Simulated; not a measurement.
All cells: G0W0@PBE, full frequency by contour deformation, all-electron datasets in plane waves (scalar-relativistic, Gaussian nuclei); response cutoff 200 eV, empty bands to 200 eV, primitive cells on a 4×4×4 mesh, no spin-orbit coupling. Band edges are those of the mesh. The mesh is coarse, the sums aren't at the basis limit and many cells are compressed or hypothetical, so the values aren't those of the ambient crystals.

Problem. Order these cells by the G0W0 gap between the Kohn-Sham band edges, smallest first.
A.
```yaml
crystal:
  lattice:
    - [0.00000, 2.03133, 2.03133]
    - [2.03133, 0.00000, 2.03133]
    - [2.03133, 2.03133, 0.00000]
  atoms:
    - { symbol: Mg, position: [0.00000, 0.00000, 0.00000] }
    - { symbol: O, position: [0.50000, 0.50000, 0.50000] }
```
B.
```
Al As
1.0
     0.00000    2.80000    2.80000
     2.80000    0.00000    2.80000
     2.80000    2.80000    0.00000
Al As
1 1
Direct
  0.00000 0.00000 0.00000
  0.25000 0.25000 0.25000
```
C.
```xyz
2
Lattice="0.0000 2.7155 2.7155 2.7155 0.0000 2.7155 2.7155 2.7155 0.0000" Properties=species:S:1:pos:R:3 pbc="T T T"
Si    0.0000    0.0000    0.0000
Si    1.3578    1.3578    1.3578
```
D.
```
Ba S
1.0
     0.00000    3.16000    3.16000
     3.16000    0.00000    3.16000
     3.16000    3.16000    0.00000
Ba S
1 1
Direct
  0.00000 0.00000 0.00000
  0.50000 0.50000 0.50000
```
E.
```
CELL_PARAMETERS angstrom
1.45715 0.84129 4.56767
-1.45715 0.84129 4.56767
0.00000 -1.68257 4.56767
ATOMIC_POSITIONS crystal
Rh 0.00000 0.00000 0.00000
Li 0.50000 0.50000 0.50000
O 0.25000 0.25000 0.25000
O 0.75000 0.75000 0.75000
```

Solution. C (1.19 eV), B (2.06 eV), E (2.79 eV), D (3.46 eV), A (8.65 eV).

Model cells at fixed atoms, which needn't be the relaxed known crystals. The mesh overscreens AlAs, Si strongly, which shrinks the G0W0 correction.
